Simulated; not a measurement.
Computed with DFT PBE, scalar-relativistic, plane waves, PAW. Settings: cutoff 420 eV, Γ-centred meshes spaced at most about 0.3 Å⁻¹, and about 0.25 Å⁻¹ or finer for metals (2π included), Gaussian smearing. No spin polarisation in the final relaxations.

These are static total energies at zero pressure.

Two forms of Cd₂HgO₃ were relaxed alike.

A.

```yaml
crystal:
  lattice:
    - [3.01901, -1.74030, 0.00000]
    - [3.01901, 1.74030, 0.00000]
    - [-2.13832, 0.00000, 8.99956]
  atoms:
    - { symbol: Cd, position: [0.21904, 0.21904, 0.64881] }
    - { symbol: Cd, position: [0.78096, 0.78096, 0.35119] }
    - { symbol: Hg, position: [0.00000, 0.00000, 0.00000] }
    - { symbol: O, position: [0.50000, 0.50000, 0.50000] }
    - { symbol: O, position: [0.06790, 0.06790, 0.22156] }
    - { symbol: O, position: [0.93210, 0.93210, 0.77844] }
```

B.

```yaml
crystal:
  lattice:
    - [3.40413, 0.00000, 0.00000]
    - [-1.70206, 2.94806, 0.00000]
    - [0.00000, 0.00000, 8.37373]
  atoms:
    - { symbol: Cd, position: [0.66667, 0.33333, 0.83701] }
    - { symbol: Cd, position: [0.33333, 0.66667, 0.16299] }
    - { symbol: Hg, position: [0.00000, 0.00000, 0.50000] }
    - { symbol: O, position: [0.33333, 0.66667, 0.67822] }
    - { symbol: O, position: [0.66667, 0.33333, 0.32178] }
    - { symbol: O, position: [0.00000, 0.00000, 0.00000] }
```

Question: Which form is favoured at zero pressure, and by what margin per atom?

Answer: A is lower, by 89 meV/atom. A has space group C2/m (No. 12), 15.8 Å³/atom and no gap on its mesh; B has Cd and Hg ordered on rock salt sites, space group P-3m1 (No. 164), 14.0 Å³/atom and no gap. Counting O atoms around Cd and Hg (those within 1.25 times the shortest such distance or 1.15 times the sum of covalent radii, 1.27 where that leaves under three; the shortest distance is added where it exceeds 1.18 times the sum of covalent radii), A has Cd 6, Hg 2 and B has Cd 6, Hg 6 from 2.5 Å. The lower one is the more open, so pressure narrows the difference. In A, Cd has 6 O at 2.32–2.42 Å; Hg has 2 O at 1.99 Å; O on a site of symmetry 2/m is surrounded by 6 Cd at 2.41–2.42 Å; 1 more site not described. In B, Cd has 6 O at 2.37–2.39 Å; around Hg lie 6 O at 2.47 Å; around O on a site of symmetry 3m lie 3 Cd at 2.37 Å and 3 Hg at 2.47 Å; 1 more site not described. Both come from invented guesses.

Spin–orbit coupling, which can matter for Hg, is left out. Cells relaxed within their symmetry can be saddle points.

Cost: of two of the runs behind this (PBE cell relaxation; inputs of 6 atoms), the shorter took 91 s of wall time and the longer 7.4 min, on one thread of Intel Xeon at 2.5 GHz (Skylake/Cascade Lake). Launch command: `dft run input.yaml --threads 1 --pin off --max-ram 2560MiB --backend cpu --events-out ev --progress --plain --runs-dir out`. The hosts were shared, and the program was a development build.
